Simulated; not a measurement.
The calculation used DFT PBE, scalar-relativistic, plane waves, PAW. All cells share a 420 eV cutoff and Γ-centred k meshes spaced at most about 0.3 Å⁻¹ (about 0.25 or finer for metals, 2π included). No spin polarisation.

Temperature and zero-point effects are left out.

Two relaxed structures of W4N:

A. Space group I4/mmm (No. 139), tetragonal, a = 4.193 Å, c = 7.931 Å. Around W on a site of symmetry mmm lie 2 N at 2.10 Å and 12 W at 2.82–2.96 Å; around W on a site of symmetry 4mm lie 1 N at 2.09 Å and 12 W at 2.82–2.97 Å; N has 6 W at 2.09–2.10 Å.

B. Space group C2/m (No. 12), monoclinic, a = 9.337 Å, b = 4.281 Å, c = 7.724 Å, β = 115.7°. W on its first site is surrounded by 2 N at 2.11–2.13 Å, 11 W at 2.82–3.13 Å, 1 W at 3.34 Å, 2 N at 3.50 Å and 1 W at 3.52 Å; W on its second site has 1 N at 2.14 Å and 12 W at 2.73–3.06 Å; W on its third site has 2 N at 2.15 Å and 12 W at 2.77–3.13 Å; W on its fourth site has 1 N at 2.10 Å, 12 W at 2.65–3.06 Å and 1 W at 3.52 Å; around N lie 6 W at 2.10–2.15 Å and 1 N at 2.62 Å.

Question: Which would you expect to be lower, and how large is the difference?

Answer: B is lower, by 26 meV/atom. A has space group I4/mmm (No. 139), 13.9 Å³/atom and no gap on its mesh; B has space group C2/m (No. 12), 13.9 Å³/atom and no gap. Origin: A and B, each invented, then shaken at random and relaxed again.

For metals, differences of a few meV/atom aren't resolved. These runs have no spin–orbit coupling, which can matter for W. A magnetic state wasn't ruled out in cells without spin, among them I4/mmm. Cells relaxed within their symmetry can be saddle points.
